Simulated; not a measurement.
**CdBi3O: competing structures**

Method: DFT PBE, scalar-relativistic, plane waves, PAW. All cells share a 420 eV cutoff and Γ-centred k meshes spaced at most about 0.3 Å⁻¹ (about 0.25 or finer for metals, 2π included). No spin polarisation.

Energies over the elements count from the elements' standard structures at the same level (O₂ as a molecule), with no fitted energy shifts.

These are static total energies at zero pressure. Only the structures computed here compete, so a lower one can exist. These runs have no spin–orbit coupling, which can matter for Bi.

Invented guesses were relaxed alike, and ends that match in structure were merged. ΔE counts from the first row. Coordination counts Bi or Cd atoms around O (for each partner element, those within 1.25 times its shortest distance or 1.15 times the sum of covalent radii, where it is the nearest in units of that sum or under 1.3; the shortest distance is added where it is long for a bond). The ends were matched against large subsets of the Crystallography Open Database and the Materials Project, so a missing match doesn't prove that a structure is unreported.

```csv
#,reached from,type and space group,atoms,Å³/atom,coordination,ΔE (meV/atom),gap on mesh (eV),in databases
1,random cell,P4/mmm (No. 123),5,28.1,O 4,0,0.00,no match
2,FeBiO3 type (R-3m),R-3m (No. 166),5,26.1,O 6 from 2.6 Å,33,0.00,no match
3,random cell,"antiperovskite, Pm-3m (No. 221)",5,25.3,O 6,59,0.00,no match
4,KVF3 type (Pm-3m),"antiperovskite, Pm-3m (No. 221)",5,35.6,O 12 from 4.0 Å,1214,0.00,no match
```

The lowest: Space group P4/mmm (No. 123), tetragonal, a = 3.414 Å, c = 12.073 Å. Around Cd lie 2 Bi at 2.92 Å and 4 Cd at 3.41 Å; around Bi on a site of symmetry 4mm lie 1 Cd at 2.92 Å, 1 O at 3.12 Å and 4 Bi at 3.41 Å; around Bi on a site of symmetry 4/mmm lie 4 O at 2.41 Å; around O lie 4 Bi at 2.41 Å and 2 Bi at 3.12 Å. Its energy over the elements is −0.09 eV/atom. A negative formation energy is needed for stability but isn't enough: competing phases decide. An observed structure of this formula, if there is one, may be missing.

```cif
data_structure
_symmetry_space_group_name_H-M 'P 1'
_symmetry_Int_Tables_number 1
_cell_length_a 3.4140
_cell_length_b 3.4140
_cell_length_c 12.0728
_cell_angle_alpha 90.000
_cell_angle_beta 90.000
_cell_angle_gamma 90.000
_cell_volume 140.71
loop_
_atom_site_label
_atom_site_type_symbol
_atom_site_fract_x
_atom_site_fract_y
_atom_site_fract_z
_atom_site_occupancy
Cd1 Cd 0.00000 0.00000 0.50000 1
Bi1 Bi 0.00000 0.00000 0.74163 1
Bi2 Bi 0.00000 0.00000 0.25837 1
Bi3 Bi 0.50000 0.50000 0.00000 1
O1 O 0.00000 0.00000 0.00000 1
```

The second: Space group R-3m (No. 166), trigonal, a = 6.714 Å, c = 10.042 Å. Cd has 6 Bi at 3.36 Å; around Bi lie 2 O at 2.56 Å, 4 Bi at 3.36 Å and 2 Cd at 3.36 Å; O is surrounded by 6 Bi at 2.56 Å. Counting Bi or Cd atoms around O, the first has O 4 and the second has O 6 from 2.6 Å. Cells relaxed within their symmetry can be saddle points.

```cif
data_structure
_symmetry_space_group_name_H-M 'P 1'
_symmetry_Int_Tables_number 1
_cell_length_a 5.1216
_cell_length_b 5.1216
_cell_length_c 5.1216
_cell_angle_alpha 81.909
_cell_angle_beta 81.909
_cell_angle_gamma 81.909
_cell_volume 130.68
loop_
_atom_site_label
_atom_site_type_symbol
_atom_site_fract_x
_atom_site_fract_y
_atom_site_fract_z
_atom_site_occupancy
Cd1 Cd 0.00000 0.00000 0.00000 1
Bi1 Bi 0.00000 0.50000 0.50000 1
Bi2 Bi 0.50000 0.00000 0.50000 1
Bi3 Bi 0.50000 0.50000 0.00000 1
O1 O 0.50000 0.50000 0.50000 1
```

Some types were kept out of the candidates beforehand, so the set may lack a known form.
